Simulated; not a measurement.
Method: DFT PBE, scalar-relativistic, plane waves, PAW. Several structures of Al3Si2I were relaxed, and the powder pattern of one of them was computed from 10° to 70° in 2θ (λ = 1.5406 Å; lines under 1 % are left out).

Cu Kα1 powder pattern (kinematic, no thermal factors).
```json
{"2θ (°)": "11.73", "relative intensity": "80"}
{"2θ (°)": "21.27", "relative intensity": "20"}
{"2θ (°)": "21.34", "relative intensity": "23"}
{"2θ (°)": "21.43", "relative intensity": "17"}
{"2θ (°)": "21.50", "relative intensity": "19"}
{"2θ (°)": "23.58", "relative intensity": "100"}
{"2θ (°)": "27.06", "relative intensity": "57"}
{"2θ (°)": "27.18", "relative intensity": "53"}
{"2θ (°)": "27.21", "relative intensity": "65"}
{"2θ (°)": "27.35", "relative intensity": "63"}
{"2θ (°)": "29.22", "relative intensity": "45"}
{"2θ (°)": "29.22", "relative intensity": "47"}
{"2θ (°)": "31.48", "relative intensity": "62"}
{"2θ (°)": "31.58", "relative intensity": "52"}
{"2θ (°)": "31.59", "relative intensity": "50"}
{"2θ (°)": "31.68", "relative intensity": "43"}
{"2θ (°)": "35.70", "relative intensity": "27"}
{"2θ (°)": "36.15", "relative intensity": "11"}
{"2θ (°)": "36.24", "relative intensity": "10"}
{"2θ (°)": "36.35", "relative intensity": "6"}
{"2θ (°)": "36.46", "relative intensity": "5"}
{"2θ (°)": "37.72", "relative intensity": "3"}
{"2θ (°)": "37.88", "relative intensity": "4"}
{"2θ (°)": "37.89", "relative intensity": "4"}
{"2θ (°)": "38.05", "relative intensity": "6"}
{"2θ (°)": "41.62", "relative intensity": "45"}
{"2θ (°)": "41.97", "relative intensity": "49"}
{"2θ (°)": "43.32", "relative intensity": "5"}
{"2θ (°)": "43.46", "relative intensity": "3"}
{"2θ (°)": "43.65", "relative intensity": "6"}
{"2θ (°)": "43.80", "relative intensity": "2"}
{"2θ (°)": "46.56", "relative intensity": "34"}
{"2θ (°)": "46.76", "relative intensity": "35"}
{"2θ (°)": "46.78", "relative intensity": "35"}
{"2θ (°)": "46.95", "relative intensity": "1"}
{"2θ (°)": "46.98", "relative intensity": "35"}
{"2θ (°)": "47.02", "relative intensity": "1"}
{"2θ (°)": "47.18", "relative intensity": "3"}
{"2θ (°)": "47.24", "relative intensity": "2"}
{"2θ (°)": "47.27", "relative intensity": "3"}
{"2θ (°)": "47.28", "relative intensity": "2"}
{"2θ (°)": "47.31", "relative intensity": "6"}
{"2θ (°)": "47.34", "relative intensity": "6"}
{"2θ (°)": "47.48", "relative intensity": "1"}
{"2θ (°)": "47.51", "relative intensity": "1"}
{"2θ (°)": "47.55", "relative intensity": "5"}
{"2θ (°)": "47.58", "relative intensity": "6"}
{"2θ (°)": "48.24", "relative intensity": "18"}
{"2θ (°)": "48.26", "relative intensity": "10"}
{"2θ (°)": "48.52", "relative intensity": "14"}
{"2θ (°)": "48.56", "relative intensity": "12"}
{"2θ (°)": "48.84", "relative intensity": "16"}
{"2θ (°)": "50.33", "relative intensity": "12"}
{"2θ (°)": "50.43", "relative intensity": "15"}
{"2θ (°)": "50.51", "relative intensity": "10"}
{"2θ (°)": "50.54", "relative intensity": "10"}
{"2θ (°)": "50.61", "relative intensity": "11"}
{"2θ (°)": "50.64", "relative intensity": "12"}
{"2θ (°)": "50.75", "relative intensity": "8"}
{"2θ (°)": "50.84", "relative intensity": "9"}
{"2θ (°)": "55.79", "relative intensity": "6"}
{"2θ (°)": "56.05", "relative intensity": "7"}
{"2θ (°)": "56.14", "relative intensity": "6"}
{"2θ (°)": "56.20", "relative intensity": "4"}
{"2θ (°)": "56.37", "relative intensity": "2"}
{"2θ (°)": "56.41", "relative intensity": "3"}
{"2θ (°)": "56.43", "relative intensity": "7"}
{"2θ (°)": "56.49", "relative intensity": "3"}
{"2θ (°)": "56.55", "relative intensity": "2"}
{"2θ (°)": "56.65", "relative intensity": "2"}
{"2θ (°)": "56.72", "relative intensity": "3"}
{"2θ (°)": "56.86", "relative intensity": "1"}
{"2θ (°)": "57.16", "relative intensity": "3"}
{"2θ (°)": "57.39", "relative intensity": "2"}
{"2θ (°)": "57.41", "relative intensity": "2"}
{"2θ (°)": "57.64", "relative intensity": "1"}
{"2θ (°)": "58.93", "relative intensity": "7"}
{"2θ (°)": "58.99", "relative intensity": "6"}
{"2θ (°)": "59.18", "relative intensity": "6"}
{"2θ (°)": "59.26", "relative intensity": "6"}
{"2θ (°)": "60.58", "relative intensity": "14"}
{"2θ (°)": "60.59", "relative intensity": "14"}
{"2θ (°)": "61.83", "relative intensity": "2"}
{"2θ (°)": "61.95", "relative intensity": "1"}
{"2θ (°)": "61.96", "relative intensity": "1"}
{"2θ (°)": "64.59", "relative intensity": "1"}
{"2θ (°)": "64.70", "relative intensity": "2"}
{"2θ (°)": "64.76", "relative intensity": "1"}
{"2θ (°)": "64.78", "relative intensity": "2"}
{"2θ (°)": "64.96", "relative intensity": "2"}
{"2θ (°)": "65.16", "relative intensity": "1"}
{"2θ (°)": "65.35", "relative intensity": "1"}
{"2θ (°)": "65.36", "relative intensity": "7"}
{"2θ (°)": "65.59", "relative intensity": "9"}
{"2θ (°)": "65.72", "relative intensity": "4"}
{"2θ (°)": "65.78", "relative intensity": "5"}
{"2θ (°)": "65.94", "relative intensity": "4"}
{"2θ (°)": "65.96", "relative intensity": "5"}
{"2θ (°)": "66.06", "relative intensity": "6"}
{"2θ (°)": "66.16", "relative intensity": "7"}
{"2θ (°)": "67.24", "relative intensity": "5"}
{"2θ (°)": "67.47", "relative intensity": "7"}
{"2θ (°)": "67.79", "relative intensity": "3"}
{"2θ (°)": "68.04", "relative intensity": "5"}
{"2θ (°)": "68.41", "relative intensity": "3"}
{"2θ (°)": "68.42", "relative intensity": "3"}
{"2θ (°)": "68.91", "relative intensity": "3"}
{"2θ (°)": "68.91", "relative intensity": "4"}
{"2θ (°)": "69.19", "relative intensity": "4"}
{"2θ (°)": "69.44", "relative intensity": "4"}
{"2θ (°)": "69.47", "relative intensity": "4"}
{"2θ (°)": "69.59", "relative intensity": "5"}
{"2θ (°)": "69.65", "relative intensity": "4"}
{"2θ (°)": "69.73", "relative intensity": "5"}
{"2θ (°)": "69.75", "relative intensity": "3"}
{"2θ (°)": "69.80", "relative intensity": "3"}
```

Question: Which structure gives it?
A.

Space group Amm2 (No. 38). a = 8.642 Å, b = 4.337 Å, c = 7.576 Å, α = 90.00°, β = 90.00°, γ = 90.00°
```
atom  site  symmetry       x       y       z
  Al    2a       mm2  0.0000  0.0000  0.2099
  Al    4c       .m. 0.8093  0.5000  0.3746
  Si    4c       .m. 0.1390  0.5000  0.0404
   I    2b       mm2  0.5000  0.5000  0.2861
```

B.

Space group P1 (No. 1). a = 4.302 Å, b = 4.336 Å, c = 8.111 Å, α = 74.81°, β = 74.97°, γ = 89.99°
```
atom  site  symmetry       x       y       z
  Al    1a         1  0.4827  0.2005  0.8116
  Al    1a         1  0.0174  0.6701  0.8132
  Al    1a         1  0.7493  0.8379  0.3137
  Si    1a         1  0.8844  0.0731  0.9918
  Si    1a         1  0.6165  0.7980  0.6323
   I    1a         1  0.2497  0.4204  0.3123
```

C.

Space group I4/mmm (No. 139). a = 4.286 Å, b = 4.286 Å, c = 15.269 Å, α = 90.00°, β = 90.00°, γ = 90.00°
```csv
atom,site,symmetry,x,y,z
Al,4d,-4m2,0.5000,0.0000,0.2500
Al,2a,4/mmm,0.0000,0.0000,0.0000
Si,4e,4mm,0.5000,0.5000,0.3398
I,2b,4/mmm,0.5000,0.5000,0.0000
```

D.

Space group P-3m1 (No. 164). a = 4.106 Å, b = 4.106 Å, c = 8.785 Å, α = 90.00°, β = 90.00°, γ = 120.00°
```
atom  site  symmetry       x       y       z
  Al    2d       3m. 0.6667  0.3333  0.2583
  Al    1b      -3m. 0.0000  0.0000  0.5000
  Si    2d       3m. 0.6667  0.3333  0.6358
   I    1a      -3m. 0.0000  0.0000  0.0000
```

Answer: B. Its strongest line, at 2θ = 23.58°, has d = λ/(2 sin θ) = 3.770 Å and is the (0 0 2) reflection of the conventional P1 cell with a = 4.302 Å, b = 4.336 Å, c = 8.111 Å, α = 74.8°, β = 75.0°, γ = 90.0°. The others have their strongest lines at 25.8° (A); 27.2° (C); 32.4° (D).

The cells needn't be stable.
